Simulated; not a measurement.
**Is this MoW5 stable against decomposition?**

These are results of an electronic-structure code, DFT PBE, scalar-relativistic, plane waves, PAW, not measurements. All cells share a 420 eV cutoff and Γ-centred k meshes spaced at most about 0.3 Å⁻¹ (about 0.25 or finer for metals, 2π included). No spin polarisation.

Formation energies are uncorrected and refer to the elements' standard structures at the same level.

All energies are static (0 K, no zero-point motion). For metals, differences of a few meV/atom aren't resolved. Spin–orbit coupling, which can matter for W, is left out.

The competitors are the elements and 1 reference phase of this chemical system (from databases or known types: MoW), relaxed at the same level; other known phases may be missing.

The candidate was reached from: Mo and W ordered on fcc sites.

```cif
data_structure
_symmetry_space_group_name_H-M 'P4/mmm'
_symmetry_Int_Tables_number 123
_cell_length_a 3.1798
_cell_length_b 3.1798
_cell_length_c 9.5418
_cell_angle_alpha 90.000
_cell_angle_beta 90.000
_cell_angle_gamma 90.000
_cell_volume 96.48
loop_
_atom_site_label
_atom_site_type_symbol
_atom_site_symmetry_multiplicity
_atom_site_Wyckoff_symbol
_atom_site_fract_x
_atom_site_fract_y
_atom_site_fract_z
_atom_site_occupancy
Mo1 Mo 1 d 0.50000 0.50000 0.50000 1
W1 W 2 g 0.00000 0.00000 0.66593 1
W2 W 2 h 0.50000 0.50000 0.83286 1
W3 W 1 a 0.00000 0.00000 0.00000 1
```

Question: Is it stable, and against what?

Answer: Too close to call. Its formation energy is -0.001 eV/atom. The lowest competing mixture at this composition is this:

| phase | space group | source | share of atoms | ΔE_f (eV/atom) |
| --- | --- | --- | --- | --- |
| W | - | element | 0.6667 | 0.000 |
| MoW | Cmmm (No. 65) | Materials Project | 0.3333 | -0.002 |

The mixture lies at -0.001 eV/atom, and the candidate lies level with it within the noise. The candidate matches no cell in the subsets of the Crystallography Open Database and the Materials Project at hand.
